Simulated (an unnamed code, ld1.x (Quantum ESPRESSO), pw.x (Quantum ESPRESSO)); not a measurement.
# pw.x on bcc Tl: one setting changed

Potential: norm-conserving Troullier–Martins (Kleinman–Bylander form), ld1.x (Quantum ESPRESSO) 7.5, LDA (PW92); core [Xe] 4f14, reference 5d10 6s2 6p1; waves: 6p (bound): rc 3.68 bohr; 5d (bound): rc 2.00 bohr; 6s (bound): rc 2.34 bohr; local part: the s channel; core correction: none.

The reference run (k-mesh 12³, cutoffs 100/400 Ry, Fermi–Dirac 0.01 Ry, mixing_beta 0.4, conv_thr 1e-9, no spin) gives 0.01 GPa at 27.495 Å³/atom, where all-electron LAPW gives -0.27 GPa. This run, with its own iteration cap, changes mixing_beta to 1.3, a wrong or extreme entry chosen on purpose.

```
&control
  calculation='scf', prefix='x', pseudo_dir='./', outdir='./tmp', tstress=.true., disk_io='none'
/
&system
  ibrav=0, nat=1, ntyp=1, ecutwfc=100, ecutrho=400, nbnd=14,
  occupations='smearing', smearing='fd', degauss=0.01
/
&electrons
  conv_thr=1e-09, mixing_beta=1.3, electron_maxstep=70
/
ATOMIC_SPECIES
Tl 1.0 Tl.UPF
CELL_PARAMETERS angstrom
  -1.90136098 1.90136098 1.90136098
  1.90136098 -1.90136098 1.90136098
  1.90136098 1.90136098 -1.90136098
ATOMIC_POSITIONS crystal
Tl 0.0000 0.0000 0.0000
K_POINTS automatic
12 12 12 0 0 0
```

```bash
pw.x < Tl.scf.in > Tl.scf.out
```

**Question.** How does the run end?

**Answer.** It converges in 5 iterations; the free energy moves by +0.0 meV/atom and the pressure by +0.00 GPa. The result is that of the reference run.

```
Message from routine setup:
     using ibrav=0 with symmetry is DISCOURAGED, use correct ibrav instead
     lattice parameter (alat)  =       6.2233  a.u.
     unit-cell volume          =     185.5455 (a.u.)^3
     number of electrons       =        13.00
     number of Kohn-Sham states=           14
     kinetic-energy cutoff     =     100.0000  Ry
     charge density cutoff     =     400.0000  Ry
     scf convergence threshold =      1.0E-09
     Exchange-correlation= PW
     number of k points=    72  Fermi-Dirac smearing, width (Ry)=  0.0100
     iteration #  1     ecut=   100.00 Ry     beta= 1.30
     total energy              =    -100.40390381 Ry
     estimated scf accuracy    <       0.00644996 Ry
     iteration #  2     ecut=   100.00 Ry     beta= 1.30
     total energy              =    -100.40325313 Ry
     estimated scf accuracy    <       0.01202599 Ry
     iteration #  3     ecut=   100.00 Ry     beta= 1.30
     total energy              =    -100.40580334 Ry
     estimated scf accuracy    <       0.00001839 Ry
     iteration #  4     ecut=   100.00 Ry     beta= 1.30
     total energy              =    -100.40580513 Ry
     estimated scf accuracy    <       0.00000001 Ry
     iteration #  5     ecut=   100.00 Ry     beta= 1.30
     the Fermi energy is    10.9416 ev
!    total energy              =    -100.40580515 Ry
     estimated scf accuracy    <          4.7E-10 Ry
     smearing contrib. (-TS)   =      -0.00221174 Ry
     The total energy is F=E-TS. E is the sum of the following terms:
     one-electron contribution =     -21.66122316 Ry
     hartree contribution      =      20.01161761 Ry
     xc contribution           =     -13.16789896 Ry
     ewald contribution        =     -85.58608890 Ry
     convergence has been achieved in   5 iterations
          total   stress  (Ry/bohr**3)                   (kbar)     P=        0.17
     Message from routine punch:
     Nothing written, as per user request (disk_io='none')
```

The run took about 51 s on one core of a shared host (Neoverse-N1, 64 threads, 124 GiB, load 60).
